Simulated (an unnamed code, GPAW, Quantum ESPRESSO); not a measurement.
## Photoemission of a BP sheet with a substitutional Fe in every 18 sites

What would XPS and angle-resolved spectra of a BP sheet with a substitutional Fe in every 18 sites look like?

Calculated with the unnamed code, Quantum ESPRESSO 7.5 and GPAW 26.7.0; DFT, PBE, plane-wave PAW, default files, scalar-relativistic, in the first sound run; inputs show where later runs differ.

This is a report of a sequence of runs, with most program output left out.

### Step 1. Starting point

The cell holds 2 atoms: 1 B and 1 P. Cell: a = 3.210 Å, b = 3.210 Å, c = 16.000 Å, α = 90.0°, β = 90.0°, γ = 120.0°. It derives from BP. Vacuum lies along c.

### Step 2. The plain sheet

The plain sheet, as typed and not relaxed, is the reference.

Input file input.yaml:

```yaml
crystal:
  lattice:
    - [3.21, 0.0, 0.0]
    - [-1.605, 2.7799415461, 0.0]
    - [0.0, 0.0, 16.0]
  atoms:
    - { symbol: B, position: [0.3333333333, 0.6666666667, 0.5] }
    - { symbol: P, position: [0.6666666667, 0.3333333333, 0.5] }
kpoints:
  mp_grid: { grid: [24, 24, 1] }
  band_path:
    path:
      - [0.3333333333333, 0.3333333333333, 0.0]
      - [0.0, 0.0, 0.0]
      - [0.5, 0.0, 0.0]
      - [0.3333333333333, 0.3333333333333, 0.0]
    npoints: 20
scf:
  occupations: { method: fermi_dirac, width: 0.03 }
  n_extra_bands: 8
hamiltonian:
  xc: pbe
  pseudopotentials: { kind: paw }
output:
  forces: true
  write_potential: true
  volumetric_format: []
  efg: { contact_densities: true }
  dos:
    projected: true
    de: 0.05
    e_range: [-30, 12]
    method: { smearing: { sigma: 0.1, scheme: gaussian } }
  fatbands: true
```

The run is started by

```console
> dft run input.yaml --threads 8 --pin off --max-ram 22528MiB --backend cpu --events-out ev --progress --plain --runs-dir out
```

Elapsed: 3.6 s, on 8 threads of Arm Neoverse V1, shared host; peak memory 0.63 GiB.

This step gave:

```yaml
free_energy: -911.6838 eV
fermi_energy: -2.360 eV
symmetry_operations: 12
gap_on_the_k_mesh: 0.8940 eV
zero_of_energy: valence-band maximum
share_of_occupied_states_in_no_projected_shell: 0.0114 of the occupied states in the window
gap_on_the_path: 0.894 eV
least_direct_gap_on_the_path: 0.894 eV
valence_top_on_path: 0 eV
ionisation_potential_upper_face: 5.118 eV
upper_vacuum_level_less_the_lowest_empty_level_kohn_sham_affinity: 4.224 eV
ionisation_potential_lower_face: 5.118 eV
```

The electronic bands at the labelled points (eV, zero at the valence-band maximum; v1 is the highest filled band, c1 the lowest empty one):

```
  point      v4     v3     v2     v1    c1    c2    c3    c4
      K  -10.26  -7.92  -6.28   0.00  0.89  6.38  7.29  8.45
halfway  -12.46  -5.29  -3.79  -2.81  4.56  4.83  5.39  6.46
      Γ  -13.70  -4.15  -1.66  -1.66  3.75  4.66  4.66  4.96
halfway  -12.77  -4.97  -3.14  -2.85  3.54  4.95  5.12  6.16
      M  -10.90  -8.33  -3.65  -1.05  1.47  2.85  7.84  8.78
halfway  -10.66  -8.13  -5.01  -0.72  1.39  4.83  7.54  8.05
      K  -10.26  -7.92  -6.28   0.00  0.89  6.38  7.29  8.45
```

Of the projections kept (B1, P2, not projected), the largest for each band there; the rest of the weight can lie on other orbitals:

```csv
point,v4,v3,v2,v1,c1,c2,c3,c4
K,P2 0.56,P2 0.53,P2 0.50,P2 1.00,B1 0.96,not projected 1.00,not projected 0.49,not projected 0.94
Γ,P2 0.54,P2 0.54,B1 0.57,B1 0.57,not projected 0.99,P2 0.55,P2 0.55,not projected 0.98
M,P2 0.53,P2 0.56,B1 0.50,P2 0.67,B1 0.60,B1 0.47,not projected 0.97,not projected 0.99
K,P2 0.56,P2 0.53,P2 0.50,P2 1.00,B1 0.96,not projected 1.00,not projected 0.49,not projected 0.94
```

This run's widths, added to any smearing of the DOS itself: Gaussian 0.15 eV, Lorentzian 0.05 eV plus 0.08 an eV of depth. Table of intensity by binding energy, zero at the valence-band maximum; values in % of the maximum within 13 eV:

```
binding energy (eV)  21.2 eV  150 eV  1486.7 eV  5414.7 eV
               -1.0     1.22    1.62       1.28      0.741
               -0.5     1.73    2.34       1.75      0.938
                0.0     6.07    13.0       8.62       3.39
                0.5     23.4    38.9       24.6       9.03
                1.0     48.1    67.3       41.6       15.0
                1.5     47.1    56.4       34.4       12.6
                2.0     67.5    68.8       41.4       15.5
                2.5     73.5    73.4       44.7       17.4
                3.0     81.7    81.4       50.2       20.3
                3.5     97.0    96.5       60.3       25.1
                4.0     81.5    83.7       54.3       24.3
                4.5     53.2    57.8       40.2       20.3
                5.0     44.4    51.4       37.4       20.2
                5.5     39.1    48.2       36.2       20.3
                6.0     33.7    45.2       35.1       20.5
                6.5     25.9    40.8       33.5       20.7
                7.0     25.3    45.0       36.8       22.7
                7.5     29.0    56.6       44.1       25.7
                8.0     29.5    61.0       45.2       24.8
                8.5     14.2    29.5       24.2       14.9
                9.0     6.75    14.2       15.9       12.7
                9.5     5.99    12.8       19.4       17.9
               10.0     9.67    19.3       36.0       35.5
               10.5     19.1    37.0       74.1       74.5
               11.0     20.9    50.8       99.6       99.7
               11.5        -    49.6       92.7       91.6
               12.0        -    46.3       83.4       81.6
               12.5        -    43.4       76.7       74.6
               13.0        -    39.2       68.8       66.8
               13.5        -    29.9       52.6       51.1
               14.0        -    16.4       28.8       27.9
               14.5        -    8.57       14.9       14.5
               15.0        -    5.24       9.03       8.71
```

From the valence-band maximum. Planar mean, electrostatic potential against z:

z (Å), planar mean, electrostatic potential (eV) and a bar from the least value:
```
     0.00        5.1 ##############################
     0.44        5.1 ##############################
     0.89        5.1 ##############################
     1.33        5.1 ##############################
     1.78        5.1 ##############################
     2.07        5.1 ##############################
     2.52        5.1 ##############################
     2.96        5.1 ##############################
     3.41        5.1 ##############################
     3.85        5.1 ##############################
     4.30        5.1 ##############################
     4.74        5.1 ##############################
     5.19        5.1 ##############################
     5.63        5.1 ##############################
     5.93        5.0 ##############################
     6.37        4.6 #############################
     6.81        3.0 ###########################
     7.26       -2.5 #####################
     7.70      -16.1 ####
     8.15      -19.3 
     8.59       -6.5 ################
     9.04        1.9 ##########################
     9.48        4.3 #############################
     9.93        4.9 ##############################
    10.22        5.0 ##############################
    10.67        5.1 ##############################
    11.11        5.1 ##############################
    11.56        5.1 ##############################
    12.00        5.1 ##############################
    12.44        5.1 ##############################
    12.89        5.1 ##############################
    13.33        5.1 ##############################
    13.78        5.1 ##############################
    14.07        5.1 ##############################
    14.52        5.1 ##############################
    14.96        5.1 ##############################
    15.41        5.1 ##############################
    15.85        5.1 ##############################
```

The spectra weight each projected shell by its atomic cross section (Dirac–Hartree–Slater) and angular factor, for unpolarised light with the analyser at 45° from the beam. Broadening, on top of any smearing of the DOS itself: a Gaussian of 0.15 eV and a Lorentzian of 0.05 eV plus 0.08 times the binding energy (full widths), Fermi edge at 300 K. Each atom is damped by exp[−depth/(λ cos θ)], θ = 0° from the normal, λ from the universal curve. Curves are cut 10 eV under the photon energy, above any shell that the free atom's threshold puts out of reach, or at the lower edge of the window: 11.2 eV at 21.2 eV, 15.4 eV at 150 eV, 15.4 eV at 1486.7 eV and 15.4 eV at 5414.7 eV. Dipole terms alone, which is rough above 3 keV; no background, satellites or final-state effects.

Share of each shell in the spectrum's area (%), by photon energy:

```csv
shell,21.2 eV,150 eV,1486.7 eV,5414.7 eV
B 2s,7.2,14.3,8.1,5.5
B 2p,70.3,7.6,0.6,0.1
P 3s,0.6,18.9,52.3,75.6
P 3p,21.9,59.2,39.0,18.8
```

### Step 3. Relaxation

System of this step: FeB9P8. The cell holds 18 atoms: 1 Fe, 9 B and 8 P. Its edges and angles: a = 9.630 Å, b = 9.630 Å, c = 14.619 Å, α = 90.0°, β = 90.0°, γ = 120.0°. It derives from BP. How the cell was made: modified sheet; atom substituted; group: Fe. Vacuum lies along c.

The cut or typed positions aren't at rest, and spectra shift with geometry, so the relaxation comes first. A dipole correction cancels the field between unlike faces.

Input file input.yaml:

```yaml
crystal:
  lattice:
    - [9.63, 0.0, 0.0]
    - [-4.815, 8.3398246384, 0.0]
    - [0.0, 0.0, 14.6191390323]
  atoms:
    - { symbol: Fe, position: [0.555301525, 0.441836703, 0.521175633], spin: 3.0 }
    - { symbol: B, position: [0.78017624, 0.559051965, 0.482255384], spin: 0.3 }
    - { symbol: B, position: [0.780191661, 0.221818813, 0.482050345] }
    - { symbol: P, position: [0.220659176, 0.777161218, 0.481756738] }
    - { symbol: P, position: [0.889762571, 0.777551328, 0.48173358] }
    - { symbol: B, position: [0.111188184, 0.216685538, 0.481661252] }
    - { symbol: B, position: [0.444706229, 0.556849541, 0.481400894], spin: 0.3 }
    - { symbol: B, position: [0.112405082, 0.557926559, 0.481073904] }
    - { symbol: P, position: [0.222851342, 0.108448423, 0.481030407] }
    - { symbol: P, position: [0.555079381, 0.779114614, 0.480920326] }
    - { symbol: P, position: [0.890993189, 0.446984894, 0.4806405] }
    - { symbol: B, position: [0.44573722, 0.222999409, 0.480312093], spin: 0.3 }
    - { symbol: P, position: [0.224082021, 0.444846669, 0.480301527] }
    - { symbol: B, position: [0.113985855, 0.888945983, 0.48014855] }
    - { symbol: P, position: [0.889853265, 0.111601064, 0.479982637] }
    - { symbol: B, position: [0.77960522, 0.891552188, 0.479703352] }
    - { symbol: P, position: [0.556707421, 0.110639642, 0.479399763] }
    - { symbol: B, position: [0.443344392, 0.888227519, 0.478824367] }
magnetization:
  spin_polarized: true
kpoints:
  mp_grid: { grid: [3, 3, 1] }
scf:
  occupations: { method: fermi_dirac, width: 0.03 }
  n_extra_bands: 14
hamiltonian:
  xc: pbe
  pseudopotentials: { kind: paw }
output:
  forces: true
  write_potential: true
  volumetric_format: []
efield:
  axis: 3
  dipole_correction: true
relax:
  f_tol: 0.03
  max_steps: 45
```

Elapsed: 2 min, on 8 threads; peak memory 2.9 GiB; 16 min of CPU time.

The steps of the relaxation:

```
step  energy less that of the first step (eV)  largest force component (eV/Å)
   1                                   0.0000                          0.9623
   2                                  -0.1599                          0.5571
   3                                  -0.2171                          0.2720
   4                                  -0.2235                          0.0223
   5                                  -0.2235                          0.0222
```

The atoms that moved most (Å):

```
atom      dx      dy      dz  length
 Fe1  -0.006   0.014   0.198   0.199
  B2  -0.066  -0.067   0.031   0.099
  B7   0.081  -0.047   0.026   0.097
 B12   0.000   0.072   0.026   0.076
 P15   0.002  -0.002  -0.073   0.073
  B6  -0.020   0.047  -0.042   0.066
  P9   0.002   0.045  -0.028   0.053
  B3  -0.015   0.004  -0.050   0.052
```

The relaxed structure:

```cif
data_structure
_symmetry_space_group_name_H-M 'P 1'
_symmetry_Int_Tables_number 1
_cell_length_a 9.6300
_cell_length_b 9.6300
_cell_length_c 14.6191
_cell_angle_alpha 90.000
_cell_angle_beta 90.000
_cell_angle_gamma 120.000
_cell_volume 1174.10
loop_
_atom_site_label
_atom_site_type_symbol
_atom_site_fract_x
_atom_site_fract_y
_atom_site_fract_z
_atom_site_occupancy
Fe1 Fe 0.55557 0.44354 0.53474 1
B2 B 0.76930 0.55106 0.48436 1
B3 B 0.77890 0.22226 0.47866 1
P4 P 0.22324 0.77803 0.48108 1
P5 P 0.88723 0.77543 0.48017 1
B6 B 0.11188 0.22230 0.47878 1
B7 B 0.45022 0.55116 0.48318 1
B8 B 0.11174 0.55516 0.48070 1
P9 P 0.22572 0.11379 0.47911 1
P10 P 0.55658 0.77550 0.47944 1
P11 P 0.88727 0.44462 0.48013 1
B12 B 0.45008 0.23161 0.48208 1
P13 P 0.22583 0.44470 0.47961 1
B14 B 0.11161 0.88926 0.48027 1
P15 P 0.88992 0.11134 0.47496 1
B16 B 0.77889 0.88938 0.47877 1
P17 P 0.55657 0.11377 0.47871 1
B18 B 0.44609 0.88933 0.47962 1
```

Numbers from this step:

```yaml
free_energy: -11925.5233 eV
energy_at_zero_smearing: -11925.5104 eV
smearing_term_ts: 0.02584 eV
fermi_energy: -2.198 eV
magnetization: 0.9998 μB
absolute_magnetization: 2.438 μB
symmetry_operations: 1
work_function_upper_face: 4.493 eV
work_function_lower_face: 4.978 eV
```

The relaxation ends 12 meV an atom lower, with a largest force component of 0.022 eV/Å.

### Step 4. Bands, DOS and potential

The main run: bands along the zone's path, the projected DOS and the planar potential. The cell holds 9 small cells, so the bands are unfolded.

Input file input.yaml:

```yaml
crystal:
  lattice:
    - [9.63, 0.0, 0.0]
    - [-4.815, 8.3398246384, 0.0]
    - [0.0, 0.0, 14.6191390323]
  atoms:
    - { symbol: Fe, position: [0.5555655124, 0.4435375145, 0.5347394599], spin: 3.0 }
    - { symbol: B, position: [0.7693039099, 0.5510582617, 0.4843634222], spin: 0.3 }
    - { symbol: B, position: [0.7788952909, 0.2222620388, 0.4786593975] }
    - { symbol: P, position: [0.2232388001, 0.7780270779, 0.4810799302] }
    - { symbol: P, position: [0.8872270734, 0.7754250459, 0.4801665257] }
    - { symbol: B, position: [0.11187644, 0.2223047084, 0.478779393] }
    - { symbol: B, position: [0.4502240095, 0.5511604837, 0.483182496], spin: 0.3 }
    - { symbol: B, position: [0.1117375665, 0.5551602678, 0.4807007809] }
    - { symbol: P, position: [0.2257151986, 0.1137910746, 0.4791071096] }
    - { symbol: P, position: [0.5565805032, 0.7754964366, 0.4794422046] }
    - { symbol: P, position: [0.8872663437, 0.4446173213, 0.4801339063] }
    - { symbol: B, position: [0.4500786863, 0.231609364, 0.4820804363], spin: 0.3 }
    - { symbol: P, position: [0.225834614, 0.4447031676, 0.479607364] }
    - { symbol: B, position: [0.1116132567, 0.8892601052, 0.480265189] }
    - { symbol: P, position: [0.8899232604, 0.1113426166, 0.4749594668] }
    - { symbol: B, position: [0.778887438, 0.8893841927, 0.4787748472] }
    - { symbol: P, position: [0.5565731023, 0.1137749616, 0.4787057911] }
    - { symbol: B, position: [0.4460889681, 0.889327431, 0.4796235317] }
magnetization:
  spin_polarized: true
kpoints:
  mp_grid: { grid: [6, 6, 1] }
scf:
  occupations: { method: fermi_dirac, width: 0.03 }
  n_extra_bands: 20
hamiltonian:
  xc: pbe
  pseudopotentials: { kind: paw }
output:
  forces: true
  write_potential: true
  volumetric_format: []
  efg: { contact_densities: true }
  dos:
    projected:
      site_lists:
        centre: [0, 11, 6, 1]
        next_shell: [12, 4, 10, 8, 16, 9]
        far: [5, 15, 2, 17, 7, 14, 3, 13]
    de: 0.05
    e_range: [-30, 12]
    method: { smearing: { sigma: 0.15, scheme: gaussian } }
  eigenstates:
    kpoints:
      - [0.0, 0.0, 0.0]
      - [-0.0625, -0.0625, 0.0]
      - [-0.125, -0.125, 0.0]
      - [-0.1875, -0.1875, 0.0]
      - [-0.25, -0.25, 0.0]
      - [-0.3125, -0.3125, 0.0]
      # [... 29 more points ...]
      - [0.125, -0.25, 0.0]
      - [0.0625, -0.125, 0.0]
    e_range: [-10.0, 5.0]
    unfold: { supercell_matrix: [[3, 0, 0], [0, 3, 0], [0, 0, 1]] }
efield:
  axis: 3
  dipole_correction: true
```

The job ended after 5.3 min (8 threads; peak memory 5.7 GiB).

Numbers from this step:

```
free energy                                    : -11925.5261 eV
energy at zero smearing                        : -11925.5122 eV
smearing term TS                               : 0.02769 eV
Fermi energy                                   : -2.200 eV
magnetization                                  : 1.0000 μB
absolute magnetization                         : 2.431 μB
zero of energy                                 : Fermi level
share of occupied states in no projected shell : 0.0102 of the occupied states in the window
DOS at the Fermi level                         : 6.287 states/eV/cell
work function, upper face                      : 4.499 eV
work function, lower face                      : 4.982 eV
```

A(k,E), total, spin up over k along the path and E. Zero: Fermi level.

Ten even steps from '0' (0.00 eV⁻¹) to '9' (1.79 eV⁻¹), each cell a mean:
```
000023102566666754463100220000
000131001123442111238665300000
002300000000000000001421100000
134210000112331101111244444321
742111111121111111001122223457
121100000000000000000012222221
320000000000000000000000000023
234100000000000000000122334432
223421111122332111112344443222
111353222356775542224422221111
111136534565456555575211111111
000001486431112338965444200000
000002557953224783111222320000
000024222124553132000001131000
001453321000000003200000014200
235201000000000000321000000442
431133100000000000030000000034
011310000000000000003100000000
544210000000000000001420112345
332100000000000000000256655443
000000000000000000000001100000
000000000000000000000000000000
```
Columns: k along the path (Å⁻¹) from 0 to 3.09; rows upwards: E (eV) from -9.7 to 3.91.

A(k,E), total, spin dn over k along the path and E. Zero: Fermi level.

Values in eV⁻¹, 12 rows by 16 columns, each cell a mean:
```
0.09 0.08 0.45 0.21 0.36 0.80 1.08 1.01 0.78 0.61 1.03 0.71 0.61 0.41 0.06 0.09
0.22 0.54 0.32 0.15 0.15 0.24 0.33 0.30 0.22 0.21 0.27 0.65 0.41 0.40 0.29 0.20
0.73 0.42 0.22 0.20 0.22 0.23 0.18 0.20 0.22 0.17 0.16 0.32 0.66 0.59 0.67 0.75
0.82 0.39 0.21 0.20 0.20 0.22 0.26 0.25 0.21 0.20 0.21 0.27 0.35 0.42 0.61 0.85
0.21 0.58 0.28 0.11 0.16 0.29 0.45 0.40 0.23 0.15 0.17 0.48 0.67 0.62 0.43 0.19
0.14 0.22 0.70 0.61 0.57 0.93 0.97 0.97 0.85 0.63 0.82 0.53 0.25 0.22 0.18 0.14
0.09 0.08 0.14 0.89 1.34 0.78 0.25 0.39 1.00 1.10 0.79 0.65 0.58 0.32 0.08 0.09
0.04 0.12 0.62 0.53 0.38 0.42 0.66 0.60 0.38 0.38 0.06 0.08 0.18 0.44 0.27 0.04
0.49 0.66 0.40 0.37 0.10 0.05 0.05 0.05 0.05 0.30 0.35 0.11 0.05 0.08 0.49 0.52
0.38 0.46 0.36 0.10 0.03 0.02 0.02 0.02 0.02 0.04 0.35 0.26 0.08 0.07 0.11 0.33
0.77 0.41 0.17 0.04 0.03 0.02 0.02 0.02 0.02 0.04 0.11 0.50 0.70 0.74 0.79 0.81
0.03 0.03 0.01 0.01 0.01 0.00 0.00 0.00 0.00 0.01 0.01 0.03 0.08 0.08 0.05 0.03
```
Columns: k along the path (Å⁻¹) from 0 to 3.09; rows upwards: E (eV) from -9.7 to 3.91.

Peaks of A(k,E) at the labelled points: for each region the eleven nearest the zero at most, each over 6 % of that point's highest, less those above the energy where the solved bands run out; weight and spread sum the levels within three half widths or 0.3 eV, so near peaks share levels. Peaks of the spectral function:

| point | weight on | E (eV) | A (1/eV) | weight near the peak | rms spread of levels (eV) |
| --- | --- | --- | --- | --- | --- |
| K | total | -5.62 | 2.255 | 0.708 | 0.018 |
| K | total | -3.36 | 0.565 | 0.177 | 0.032 |
| K | total | -2.6 | 0.419 | 0.192 | 0.109 |
| K | total | -1.74 | 0.829 | 0.29 | 0.081 |
| K | total | -1.36 | 0.646 | 0.202 | 0.055 |
| K | total | -0.9 | 0.873 | 0.223 | 0 |
| K | total | -0.2 | 3.694 | 1.605 | 0.081 |
| K | total | 1.04 | 5.125 | 1.871 | 0.064 |
| K | total | 1.8 | 0.828 | 0.353 | 0.107 |
| K | total | 2 | 0.755 | 0.353 | 0.107 |
| K | total | 3.7 | 0.398 | 0.165 | 0.087 |
| Γ | total | -2.42 | 2.987 | 1.012 | 0.062 |
| Γ | total | -2.08 | 3.844 | 1.088 | 0.04 |
| Γ | total | -1.74 | 3.618 | 1.07 | 0.042 |
| Γ | total | -1.42 | 1.452 | 0.748 | 0.174 |
| Γ | total | -0.92 | 0.412 | 0.071 | 0 |
| Γ | total | -0.28 | 0.84 | 0.315 | 0.108 |
| Γ | total | 1.06 | 0.48 | 0.176 | 0.088 |
| Γ | total | 1.22 | 0.496 | 0.27 | 0.148 |
| Γ | total | 1.38 | 0.539 | 0.167 | 0.084 |
| Γ | total | 1.8 | 1.697 | 0.813 | 0.107 |
| Γ | total | 2 | 1.523 | 0.813 | 0.107 |
| M | total | -2.18 | 0.674 | 0.169 | 0.039 |
| M | total | -1.78 | 0.899 | 0.233 | 0.051 |
| M | total | -1.3 | 3.687 | 1.257 | 0.048 |
| M | total | -0.9 | 1.555 | 0.562 | 0.131 |
| M | total | -0.62 | 0.832 | 0.485 | 0.131 |
| M | total | -0.04 | 0.87 | 0.282 | 0.07 |
| M | total | 0.48 | 0.903 | 0.205 | 0 |
| M | total | 0.84 | 1.516 | 0.811 | 0.14 |
| M | total | 1.1 | 1.581 | 0.606 | 0.116 |
| M | total | 1.58 | 3.062 | 1.112 | 0.06 |
| M | total | 2.28 | 0.877 | 0.25 | 0.055 |

[end of part 1 of 3]

[Logs are printed without paths, hosts, clocks, repeated set-up lines and the standing remarks that a program may print on its own settings, such as how far it seeks lower states.]

[Hosts, paths, dates, database ids (printed as entryN), source tags and the programs' standing remarks are cut or masked in the printed files.]

[Maps of the electrostatic potential energy from the unnamed code leave out the sawtooth potential of an applied field or a dipole correction, so their vacuum need not be flat; work functions include it.]
